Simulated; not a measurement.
Theory: DFT PBE, scalar-relativistic, plane waves, PAW. Settings: cutoff 420 eV, Γ-centred meshes spaced at most about 0.3 Å⁻¹, and about 0.25 Å⁻¹ or finer for metals (2π included), Gaussian smearing. No spin polarisation.

All energies are static (0 K, no zero-point motion).

**Question.** Order these relaxed structures of HfGe₃ by energy, lowest first, with the energy over the lowest of them.
A. Space group P6_3/mmc (No. 194), hexagonal, a = 5.745 Å, c = 5.218 Å. Hf has 6 Ge at 2.87 Å and 6 Ge at 3.07 Å; Ge is surrounded by 4 Ge at 2.82–2.93 Å, 2 Hf at 2.87 Å, 2 Hf at 3.07 Å and 4 Ge at 3.11 Å.
B. Space group P6/mmm (No. 191), hexagonal, a = 4.767 Å, c = 5.177 Å. Hf has 2 Ge at 2.59 Å; around Ge on a site of symmetry -6m2 lie 6 Ge at 2.75 Å; Ge on a site of symmetry 6/mmm is surrounded by 2 Hf at 2.59 Å and 6 Ge at 2.75 Å.

**Answer.** A (0 meV/atom), B (907 meV/atom). Forms: A Ni3Sn (D0_19) type, P6_3/mmc; B P6/mmm. Counting Ge atoms around Hf (those within 1.25 times the shortest such distance or 1.15 times the sum of covalent radii, 1.27 where that leaves under three): A has Hf 12; B has Hf 2. Both come from invented guesses. The lowest form computed isn't among them: it has Hf and Ge ordered on hcp sites, space group Pmmn (No. 59), 18.4 Å³/atom and lies 72 meV/atom below the best shown.

Spin–orbit coupling, which can matter for Hf, is left out. Cells relaxed within their symmetry can be saddle points. Some structure types and database cells were kept out of the candidates from the start, so a known form may be missing.
